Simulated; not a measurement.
# Rocksalt alloy of NaCl and KCl (30 of 32 Na sites exchanged), 64 atoms

PAW, plane waves. PBEsol relaxation of volume and atoms (shape held) at the single k point (¼, ¼, ¼) without its symmetry partners; single points on the relaxed atoms at the Γ point alone, onto which points of the small cell's zone fold. Arrangement: quasirandom. No spin–orbit coupling unless named.

Relaxed structure:

```yaml
crystal:
  lattice:
    - [12.41890, 0.00000, 0.00000]
    - [0.00000, 12.41890, 0.00000]
    - [0.00000, 0.00000, 12.41890]
  atoms:
    - { symbol: Cl, position: [0.24903, 0.00042, 0.99975] }
    - { symbol: Cl, position: [0.24996, 0.00049, 0.50020] }
    - { symbol: Cl, position: [0.23950, 0.50008, 0.99981] }
    - { symbol: Cl, position: [0.24906, 0.50003, 0.50019] }
    - { symbol: Cl, position: [0.75066, 0.00047, 0.99974] }
    - { symbol: Cl, position: [0.74973, 0.00053, 0.50023] }
    - { symbol: Cl, position: [0.76004, 0.50008, 0.99975] }
    - { symbol: Cl, position: [0.75066, 0.50000, 0.50020] }
    - { symbol: Cl, position: [0.99983, 0.26173, 0.00117] }
    - { symbol: Cl, position: [0.99985, 0.25126, 0.49898] }
    - { symbol: Cl, position: [0.99992, 0.73994, 0.01035] }
    - { symbol: Cl, position: [0.99991, 0.74908, 0.48869] }
    - { symbol: Cl, position: [0.49983, 0.25111, 0.00012] }
    - { symbol: Cl, position: [0.49985, 0.25043, 0.49987] }
    - { symbol: Cl, position: [0.49987, 0.74932, 0.00097] }
    - { symbol: Cl, position: [0.49986, 0.75018, 0.49916] }
    - { symbol: Cl, position: [0.99991, 0.98898, 0.24881] }
    - { symbol: Cl, position: [0.99983, 0.99926, 0.75100] }
    - { symbol: Cl, position: [0.99995, 0.51070, 0.23961] }
    - { symbol: Cl, position: [0.99988, 0.50141, 0.76143] }
    - { symbol: Cl, position: [0.49987, 0.99945, 0.24988] }
    - { symbol: Cl, position: [0.49984, 0.00016, 0.75015] }
    - { symbol: Cl, position: [0.49989, 0.50126, 0.24904] }
    - { symbol: Cl, position: [0.49989, 0.50042, 0.75083] }
    - { symbol: Cl, position: [0.24906, 0.25010, 0.25024] }
    - { symbol: Cl, position: [0.24996, 0.25006, 0.74976] }
    - { symbol: Cl, position: [0.23961, 0.75048, 0.25020] }
    - { symbol: Cl, position: [0.24908, 0.75054, 0.74983] }
    - { symbol: Cl, position: [0.75066, 0.25015, 0.25020] }
    - { symbol: Cl, position: [0.74972, 0.25002, 0.74975] }
    - { symbol: Cl, position: [0.76024, 0.75054, 0.25020] }
    - { symbol: Cl, position: [0.75067, 0.75051, 0.74982] }
    - { symbol: K, position: [0.99984, 0.99841, 0.00150] }
    - { symbol: K, position: [0.99985, 0.99859, 0.49832] }
    - { symbol: K, position: [0.99987, 0.50181, 0.49832] }
    - { symbol: K, position: [0.49987, 0.00024, 0.99993] }
    - { symbol: K, position: [0.49988, 0.00037, 0.50006] }
    - { symbol: K, position: [0.49991, 0.50024, 0.99996] }
    - { symbol: K, position: [0.49992, 0.50021, 0.49994] }
    - { symbol: K, position: [0.24841, 0.25174, 0.99996] }
    - { symbol: K, position: [0.24993, 0.25018, 0.50003] }
    - { symbol: K, position: [0.24710, 0.74877, 0.00147] }
    - { symbol: K, position: [0.24845, 0.75035, 0.49859] }
    - { symbol: K, position: [0.75132, 0.25170, 0.99991] }
    - { symbol: K, position: [0.74974, 0.25023, 0.50007] }
    - { symbol: K, position: [0.75270, 0.74875, 0.00151] }
    - { symbol: K, position: [0.75132, 0.75031, 0.49851] }
    - { symbol: K, position: [0.24850, 0.99889, 0.25006] }
    - { symbol: K, position: [0.24990, 0.00033, 0.74994] }
    - { symbol: K, position: [0.24703, 0.50177, 0.24852] }
    - { symbol: K, position: [0.24848, 0.50024, 0.75144] }
    - { symbol: K, position: [0.75127, 0.99883, 0.25006] }
    - { symbol: K, position: [0.74982, 0.00038, 0.74988] }
    - { symbol: K, position: [0.75278, 0.50178, 0.24848] }
    - { symbol: K, position: [0.75126, 0.50023, 0.75147] }
    - { symbol: K, position: [0.99990, 0.25204, 0.24850] }
    - { symbol: K, position: [0.99987, 0.25191, 0.75166] }
    - { symbol: K, position: [0.99991, 0.74881, 0.75178] }
    - { symbol: K, position: [0.49987, 0.25035, 0.25005] }
    - { symbol: K, position: [0.49985, 0.25022, 0.74991] }
    - { symbol: K, position: [0.49992, 0.75036, 0.25007] }
    - { symbol: K, position: [0.49984, 0.75032, 0.75009] }
    - { symbol: Na, position: [0.00002, 0.50311, 0.00275] }
    - { symbol: Na, position: [0.99973, 0.74719, 0.24710] }
```

What are the mean bond lengths by pair (pairs within 1.2 times the sum of covalent radii, less contacts 15 % beyond the pair's median; cation–cation pairs of compounds aside; long ionic contacts are cut short by that bound)?

Cl–K 3.114 ± 0.036 Å (standard deviation, 180 bonds); Cl–Na 2.973 ± 0.024 Å (standard deviation, 12 bonds).

What gap lies between the top filled and the lowest empty level in the single points?

HSE06 6.54 eV (19 s on NVIDIA GB200).
